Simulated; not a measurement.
Polymorphs of Al2GaN3

Method: DFT PBE, scalar-relativistic, plane waves, PAW. All cells share a 420 eV cutoff and Γ-centred k meshes spaced at most about 0.3 Å⁻¹ (about 0.25 or finer for metals, 2π included). Spin is collinear in cells that carry moments; the others ran without spin or lost their moments.

The zero of energy is the elements' standard structures at the same level (N₂ as a molecule); no fitted shifts are applied.

All energies are static (0 K, no zero-point motion). The comparison covers the computed candidates alone. No dispersion correction is applied, so the spacing and binding between layers, chains or molecules are poorly described (P6/mmm at 14.7 Å³/atom), and this can change margins and order among such cells. Kohn–Sham gaps at this level usually fall short of measured ones. The zero gap of P6/mmm at 14.7 Å³/atom, R-3m may come from the functional, which often closes small gaps. The magnetic state reached may not be the lowest.

Invented guesses and database cells were relaxed alike, and ends that match in structure, energy and magnetic state were merged. ΔE counts from the first row. Coordination counts N atoms around Al and Ga (those within 1.25 times the shortest such distance or 1.15 times the sum of covalent radii; a plus sign parts nearer from farther groups; the shortest distance is added where it is long for a bond; a slash parts the counts of unlike sites). The ends were matched against large subsets of the Crystallography Open Database and the Materials Project, so a missing match doesn't prove that a structure is unreported.

```tsv
#	reached from	type and space group	atoms	Å³/atom	coordination	ΔE (meV/atom)	gap on mesh (eV)	moments	in databases
1	a cell proposed by chemical analogy	Cmc2_1 (No. 36)	12	11.0	Al 4, Ga 4	0	3.23	none	no match
2	Al and Ga ordered on wurtzite sites	P31m (No. 157)	12	11.0	Al 4, Ga 4	3	3.20	none	no match
3	a Materials Project cell	Cm (No. 8)	12	11.0	Al 4, Ga 4	4	3.14	none	Materials Project
4	a cell proposed by chemical analogy	P6_3mc (No. 186)	12	11.0	Al 4, Ga 4	5	3.02	none	no match
5	a cell proposed by chemical analogy	Imm2 (No. 44)	6	11.0	Al 4, Ga 4	14	3.06	none	no match
6	a cell proposed by chemical analogy	I-4m2 (No. 119)	6	11.0	Al 4, Ga 4	16	3.02	none	no match
7	Al and Ga ordered on zinc blende sites	P3m1 (No. 156)	6	11.0	Al 4, Ga 4	20	2.82	none	no match
8	Al and Ga ordered on rock salt sites	P-3m1 (No. 164)	6	8.9	Al 6, Ga 6	292	2.71	none	no match
9	Al and Ga ordered on rock salt sites	I4/mmm (No. 139)	6	8.9	Al 6, Ga 6	300	2.47	none	no match
10	ScCo3B2 type (P6/mmm)	P6/mmm (No. 191)	6	11.0	Al 6, Ga 12 from 3.0 Å	1177	0.00	none	no match
11	random cell	P6/mmm (No. 191)	6	14.7	Al 2, Ga 2	1525	0.00	none	no match
12	random cell	R-3m (No. 166)	6	13.9	Al 3, Ga 6 from 2.8 Å	2016	0.00	none	no match
13	random cell	P-6m2 (No. 187)	6	13.0	Al 2+3/6 from 2.5 Å, Ga 6 from 2.5 Å	2187	0.00	parallel, 0.4 μB	no match
```

The lowest: Space group Cmc2_1 (No. 36), orthorhombic, a = 9.473 Å, b = 5.466 Å, c = 5.103 Å. Al has 4 N at 1.90–1.91 Å; Ga is surrounded by 4 N at 1.97–1.98 Å; N on a site of symmetry 1 is surrounded by 3 Al at 1.90–1.91 Å and 1 Ga at 1.97 Å; N on a site of symmetry m is surrounded by 2 Al at 1.90 Å and 2 Ga at 1.97–1.98 Å. Its energy over the elements is −1.057 eV/atom. It lies below the elements, which doesn't yet make it stable against other compounds or structures. It is an invented cell; the lowest one relaxed from a database has Al and Ga ordered on wurtzite sites, space group Cm (No. 8) and lies 4 meV/atom higher.

```
CELL_PARAMETERS angstrom
4.73627 -2.73321 0.00000
4.73627 2.73321 0.00000
0.00000 0.00000 5.10255
ATOMIC_POSITIONS crystal
Al 0.83358 0.50216 0.50026
Al 0.49784 0.16642 0.50026
Al 0.50216 0.83358 0.00026
Al 0.16642 0.49784 0.00026
Ga 0.16914 0.83086 0.50079
Ga 0.83086 0.16914 0.00079
N 0.16679 0.49071 0.37505
N 0.50929 0.83321 0.37505
N 0.82453 0.17547 0.38860
N 0.17547 0.82453 0.88860
N 0.49071 0.16679 0.87505
N 0.83321 0.50929 0.87505
```

The second: Space group P31m (No. 157), trigonal, a = 5.469 Å, c = 5.103 Å. Al on a site of symmetry m has 4 N at 1.91–1.92 Å; around Al on a site of symmetry 3m lie 4 N at 1.89–1.91 Å; Ga is surrounded by 4 N at 1.96–1.98 Å; around N on a site of symmetry m lie 2 Al at 1.89–1.91 Å and 2 Ga at 1.96 Å; 2 more sites not described. Counting N atoms around Al and Ga, the first and the second both have Al 4, Ga 4. Shaken at random and relaxed again, row 7 came back. Shaken at random and relaxed again, row 9 came back. Cells without such a test can be saddle points.

```xyz
12
Lattice="5.4685 0.0000 0.0000 -2.7343 4.7359 0.0000 0.0000 0.0000 5.1032" Properties=species:S:1:pos:R:3 pbc="T T T"
Al    3.6573    0.0000    5.0891
Al    0.9056    1.5685    5.0891
Al   -1.8287    3.1673    5.0891
Al    0.0000    0.0000    2.5446
Ga    2.7343    1.5786    2.5440
Ga    0.0000    3.1573    2.5440
N     3.6942    0.0000    1.8961
N     0.8872    1.5367    1.8961
N    -1.8471    3.1992    1.8961
N     0.0000    0.0000    4.4594
N     2.7343    1.5786    4.5266
N     0.0000    3.1573    4.5266
```

Some structure types and database cells were kept out of the candidates from the start, so a known form may be missing.

Fourfold coordination of both metals wins clearly, as expected for nitrides whose polar covalent bonds are built from sp³ hybrids. Within that group the energies differ little: Al and Ga are isovalent and similar in size, so exchanging them costs no charge balance and only modest bond strain. The lowest cell mixes the metals evenly, each N having either three Al and one Ga or two of each, which probably helps it accommodate the shorter Al–N and longer Ga–N bonds. The labelled zinc blende ordering lies above the wurtzite one, in line with the preference of both parent nitrides, though cation arrangement also contributes to that difference.

The rock salt orderings are nearly 300 meV/atom higher but much denser, 8.9 against 11.0 Å³/atom, so compression should favour them, as it does in AlN and GaN. The few meV/atom separating the best wurtzite-like arrangements do not imply long-range order in grown material, since configurational entropy at growth temperatures would favour a disordered alloy.
